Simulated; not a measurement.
Relaxed free-standing sheet of LuTeCl:

```
Lu Te Cl
1.0
     4.08025    0.00000    0.00000
    -2.04012    3.53360    0.00000
     0.00000    0.00000   32.00000
Lu Te Cl
1 1 1
Direct
  0.00000 0.00000 0.49837
  0.33333 0.66667 0.55129
  0.66667 0.33333 0.45034
```

Computed with DFT PBE+D3(BJ), scalar-relativistic, plane waves, PAW. Cutoff 420 eV; k points 9×9×1 on the computed 3-atom cell (Γ-centred); Gaussian smearing, width 0.02 eV; no spin polarisation. No periodic images along c.

Question: What do its bands look like near the Fermi level?

Answer: Path Γ–M–K–Γ, 16 steps a segment, one row in 2; levels in eV from the Fermi level, bands counted among those of the PAW valence electrons:

```tsv
k (1/Å)	point	band 22	band 23	band 24	band 25	band 26	band 27
0.000	Γ	-2.49	-0.81	-0.81	1.61	1.81	1.81
0.111		-2.46	-0.99	-0.85	1.61	1.88	1.89
0.222		-2.41	-1.39	-0.94	1.50	2.06	2.14
0.333		-2.40	-1.82	-1.06	1.33	2.32	2.39
0.445		-2.58	-2.06	-1.17	1.16	2.57	2.62
0.556		-2.92	-2.09	-1.27	1.00	2.75	2.92
0.667		-3.21	-2.06	-1.35	0.88	2.92	3.19
0.778		-3.40	-2.02	-1.40	0.82	3.04	3.40
0.889	M	-3.47	-2.00	-1.41	0.80	3.06	3.48
0.953		-3.46	-2.00	-1.47	0.85	3.04	3.43
1.017		-3.44	-2.01	-1.61	1.00	2.99	3.33
1.082		-3.40	-2.04	-1.79	1.20	2.91	3.25
1.146		-3.34	-2.16	-1.90	1.43	2.81	3.15
1.210		-3.27	-2.36	-1.93	1.67	2.69	3.05
1.274		-3.19	-2.56	-1.93	1.91	2.57	2.95
1.338		-3.10	-2.73	-1.93	2.13	2.44	2.85
1.402	K	-3.06	-2.80	-1.93	2.26	2.37	2.80
1.531		-3.15	-2.59	-1.94	2.11	2.29	3.02
1.659		-3.15	-2.25	-1.98	1.97	2.08	3.26
1.787		-2.99	-2.02	-1.89	1.86	1.92	3.36
1.916		-2.71	-2.04	-1.54	1.77	1.84	2.96
2.044		-2.44	-1.92	-1.25	1.68	1.83	2.65
2.172		-2.40	-1.51	-1.01	1.61	1.84	2.37
2.301		-2.45	-1.04	-0.86	1.62	1.84	1.97
2.429	Γ	-2.49	-0.81	-0.81	1.61	1.81	1.81
```

Band gap: 1.61 eV.

Spin-orbit coupling is left out, which matters for the bands of heavy elements. The sheet is a generated trial structure of the 1T type, which may not exist.

Cost: the PBE+D3(BJ) single point behind this (3 atoms in its input) took 52 s of wall time on 2 threads of Arm Neoverse V2, with a peak memory of 0.82 GiB. Command: `dft run input.yaml --threads 2 --pin off --max-ram 5632MiB --backend cpu --events-out ev --progress --plain --runs-dir out`. The host was shared with other jobs. The program was a development build.
